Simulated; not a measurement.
All numbers below come from an electronic-structure code, DFT PBE, scalar-relativistic, plane waves, PAW. All cells share a 420 eV cutoff and Γ-centred k meshes spaced at most about 0.3 Å⁻¹ (about 0.25 or finer for metals, 2π included). No spin polarisation.

These are static total energies at zero pressure.

**Question.** Which of these relaxed structures of GaSb3 is the lowest in energy?
A.

```cif
data_structure
_symmetry_space_group_name_H-M 'P4/mmm'
_symmetry_Int_Tables_number 123
_cell_length_a 4.8425
_cell_length_b 4.8425
_cell_length_c 4.4840
_cell_angle_alpha 90.000
_cell_angle_beta 90.000
_cell_angle_gamma 90.000
_cell_volume 105.15
loop_
_atom_site_label
_atom_site_type_symbol
_atom_site_symmetry_multiplicity
_atom_site_Wyckoff_symbol
_atom_site_fract_x
_atom_site_fract_y
_atom_site_fract_z
_atom_site_occupancy
Ga1 Ga 1 a 0.00000 0.00000 0.00000 1
Sb1 Sb 2 e 0.00000 0.50000 0.50000 1
Sb2 Sb 1 c 0.50000 0.50000 0.00000 1
```

B.

```cif
data_structure
_symmetry_space_group_name_H-M 'Pmmm'
_symmetry_Int_Tables_number 47
_cell_length_a 3.0319
_cell_length_b 3.1951
_cell_length_c 11.2102
_cell_angle_alpha 90.000
_cell_angle_beta 90.000
_cell_angle_gamma 90.000
_cell_volume 108.59
loop_
_atom_site_label
_atom_site_type_symbol
_atom_site_symmetry_multiplicity
_atom_site_Wyckoff_symbol
_atom_site_fract_x
_atom_site_fract_y
_atom_site_fract_z
_atom_site_occupancy
Ga1 Ga 1 a 0.00000 0.00000 0.00000 1
Sb1 Sb 2 r 0.00000 0.50000 0.23592 1
Sb2 Sb 1 c 0.00000 0.00000 0.50000 1
```

C.

```cif
data_structure
_symmetry_space_group_name_H-M 'P3m1'
_symmetry_Int_Tables_number 156
_cell_length_a 4.3935
_cell_length_b 4.3935
_cell_length_c 7.4945
_cell_angle_alpha 90.000
_cell_angle_beta 90.000
_cell_angle_gamma 120.000
_cell_volume 125.29
loop_
_atom_site_label
_atom_site_type_symbol
_atom_site_symmetry_multiplicity
_atom_site_Wyckoff_symbol
_atom_site_fract_x
_atom_site_fract_y
_atom_site_fract_z
_atom_site_occupancy
Ga1 Ga 1 b 0.33333 0.66667 0.13110 1
Sb1 Sb 1 a 0.00000 0.00000 0.00637 1
Sb2 Sb 1 b 0.33333 0.66667 0.49743 1
Sb3 Sb 1 c 0.66667 0.33333 0.69610 1
```

**Answer.** C. The next of these, B, lies 144 meV/atom higher. Forms: C P3m1; B Pmmm; A P4/mmm. Counting Sb atoms around Ga (those within 1.25 times the shortest such distance or 1.15 times the sum of covalent radii, 1.27 where that leaves under three; the shortest distance is added where it exceeds 1.18 times the sum of covalent radii): C has Ga 4; B has Ga 4 from 3.1 Å; A has Ga 12 from 3.3 Å. C holds Sb–Sb nets (shortest 2.94 Å); B holds Sb–Sb nets (shortest 3.03 Å) (bonds between like non-metal atoms; other contacts aren't counted). All come from invented guesses. The lowest form computed isn't among them: it has space group P3m1 (No. 156), 31.0 Å³/atom and lies 25 meV/atom below the best shown.

These runs have no spin–orbit coupling, which can matter for Sb. Cells relaxed within their symmetry can be saddle points. Some candidate types were left out of the draw beforehand, so a known form may be missing.
